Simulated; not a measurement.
Computed with an electronic-structure code, DFT PBE, scalar-relativistic, plane waves, PAW. Settings: cutoff 420 eV, Γ-centred meshes spaced at most about 0.3 Å⁻¹, and about 0.25 Å⁻¹ or finer for metals (2π included), Gaussian smearing. No spin polarisation.

All energies are static (0 K, no zero-point motion).

Two relaxed structures of SiB5:

1.

```
CELL_PARAMETERS angstrom
4.31972 -2.98708 0.00000
4.31972 2.98708 0.00000
-3.01067 0.00000 4.19059
ATOMIC_POSITIONS crystal
Si 0.71358 0.71358 0.89685
Si 0.28642 0.28642 0.10315
B 0.00097 0.00097 0.66460
B 0.99903 0.99903 0.33540
B 0.01437 0.33705 0.34272
B 0.98563 0.66295 0.65728
B 0.66295 0.98563 0.65728
B 0.33705 0.01437 0.34272
B 0.82774 0.30119 0.92361
B 0.30119 0.82774 0.92361
B 0.69881 0.17226 0.07639
B 0.17226 0.69881 0.07639
```

2.

```
CELL_PARAMETERS angstrom
2.83095 0.00000 0.00000
-1.41548 2.45168 0.00000
0.00000 0.00000 7.36267
ATOMIC_POSITIONS crystal
Si 0.66667 0.33333 0.50000
B 0.33333 0.66667 0.12396
B 0.33333 0.66667 0.87604
B 0.66667 0.33333 0.77678
B 0.66667 0.33333 0.22322
B 0.66667 0.33333 0.00000
```

Question: Which form is favoured at zero pressure, and by what margin per atom?

Answer: Cell 1 is lower, by 154 meV/atom. Cell 1 has space group C2/m (No. 12), 9.0 Å³/atom and no gap on its mesh; cell 2 has space group P-6m2 (No. 187), 8.5 Å³/atom and no gap. Counting B atoms around Si (those within 1.25 times the shortest such distance or 1.15 times the sum of covalent radii, 1.27 where that leaves under three), cell 1 has Si 7 and cell 2 has Si 2. Cell 1 holds B–B bonds in all directions (shortest 1.69 Å); cell 2 holds B–B nets (shortest 1.64 Å). The lower one is the more open, so pressure narrows the difference. Even the lower one lies +0.12 eV/atom against the reference forms of the elements (uncorrected), so neither is stable at this level. In cell 1, Si is surrounded by 7 B at 2.09–2.18 Å; B on a site of symmetry m is surrounded by 5 B at 1.69–1.80 Å and 1 Si at 2.17 Å; B on a site of symmetry 1 has 5 B at 1.72–1.93 Å and 1 Si at 2.18 Å; 1 more site not described. In cell 2, Si has 2 B at 2.04 Å; B on a site of symmetry 3m has 7 B at 1.79–1.87 Å; around B on a second site of symmetry 3m lie 1 B at 1.64 Å, 3 B at 1.79 Å and 1 Si at 2.04 Å; 1 more site not described. Both come from invented guesses.

Cells relaxed within their symmetry can be saddle points.
